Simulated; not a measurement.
The cell is an ordered 8-atom cell of InGaN₂ on the zincblende lattice (I-42d); cell and atoms were relaxed with r2SCAN. Space group I-42d (No. 122), tetragonal; conventional cell a = 4.771 Å, c = 9.365 Å, 13.32 Å³ an atom. Ga has 4 N at 1.96 Å; N has 2 Ga at 1.96 Å and 2 In at 2.16 Å; In has 4 N at 2.16 Å.

```xyz
8
Lattice="-2.3854 2.3854 4.6823 2.3854 -2.3854 4.6823 2.3854 2.3854 -4.6823" Properties=species:S:1:pos:R:3 pbc="T T T"
Ga    0.0000    0.0000    0.0000
N     1.0197    1.1927    1.1706
Ga    0.0000    2.3854    2.3411
N     1.1927   -1.3657    3.5117
In    0.0000    0.0000    4.6823
N     1.3657    1.1927    5.8528
In    2.3854    0.0000    2.3411
N    -1.1927    1.3657    3.5117
```

The questions ask for values computed with an electronic-structure code on this geometry. The cell comes from a prototype generator: it can be a known phase or a hypothetical one. No magnetic order is allowed.

**Question.** Is there a gap with r2SCAN, and of what kind?

**Answer.** With r2SCAN the gap is 0.77 eV and direct, at Γ.

**Question.** How does the gap change from r2SCAN to PBE (8×8×8)?

**Answer.** The PBE gap is direct at Γ: 0.45 eV. The gap differs by -0.32 eV from r2SCAN's.

**Question.** Estimate the gap with PBE+SOC on 8×8×8.

**Answer.** With PBE+SOC the gap is 0.45 eV and direct, at Γ. Spin-orbit coupling itself accounts for +0.001 eV. The gap differs by -0.32 eV from r2SCAN's.

**Question.** How does the gap change from r2SCAN to PBE0 (4×4×4)?

**Answer.** The PBE0 gap is direct at Γ: 2.15 eV. The gap differs by +1.38 eV from r2SCAN's.

Only the levels marked +SOC include spin-orbit coupling.

The meshes of the hybrids are coarse, so their gaps aren't converged to the digits shown.

Run times: 6 timed runs behind this (inputs of 8 atoms) took 5.7 to 51 s of wall time each (median 19 s), on 4 threads of Intel Xeon 6975P-C (Granite Rapids). For example: PBE band structure, 5.7 s; r2SCAN single point, 7 s; r2SCAN relaxation, 14 s; PBE relaxation, 29 s; PBE0 single point, 51 s. The times give a sense of scale, and aren't a controlled comparison. The hosts were shared, and the program was a development build.
